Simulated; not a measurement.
This input for perovskite-structured KTaO₃ was spoiled on purpose:

```yaml
crystal:
  lattice:
    - [3.990169204, 0.0, 0.0]
    - [0.0, 3.990169204, 0.0]
    - [0.0, 0.0, 3.990169204]
  atoms:
    - { symbol: K, position: [0.0, 0.0, 0.0] }
    - { symbol: Ta, position: [0.5, 0.5, 0.5] }
    - { symbol: O, position: [0.0, 0.5, 0.5] }
    - { symbol: O, position: [0.5, 0.5, 0.0] }
    - { symbol: O, position: [0.5, 0.0, 0.5] }
basis:
  ecutwfc: 500
  ecutrho_ratio: 4
kpoints:
  mp_grid: { grid: [6, 6, 6] }
hamiltonian:
  xc: r2scan
scf:
  occupations: { method: gaussian, width: 0.05 }
  convergence: { dr2_threshold: -1.0e-06 }
  max_iter: 75
output:
  forces: true
  stress: true
```

Launched as:
```sh
dft run input.yaml --threads 4 --pin off --max-ram 7168MiB --backend cpu --events-out ev --progress --plain --runs-dir out
```

Task: What is wrong with it?

Result: A threshold that can't be met. Against the sound input: scf.convergence.dr2_threshold: -1e-06 (the cap on iterations is only a precaution).

What the program printed:

```
Error: invalid value for `scf.convergence.dr2_threshold`: must be finite and > 0; got -0.000001 eV
```

The input was refused before any iteration. Run time: 0.03 s on 4 threads of Arm Neoverse V1, on a shared host, peak memory 0.03 GiB. The run before the change (r²SCAN, 500 eV, 6×6×6 mesh) gave:

```tsv
run	P (GPa)	gap on the mesh (eV)	cell moment (μB)	largest force component (eV/Å)
sound	0.0	2.63	–	0.000
```

The start was a prototype's sites filled with these elements; the Crystallography Open Database holds the compound in this structure. The ideal cubic cell shuts out tilts of the octahedra, which such structures often take.

Of that run: Semilocal functionals underestimate band gaps, commonly by a third or more.
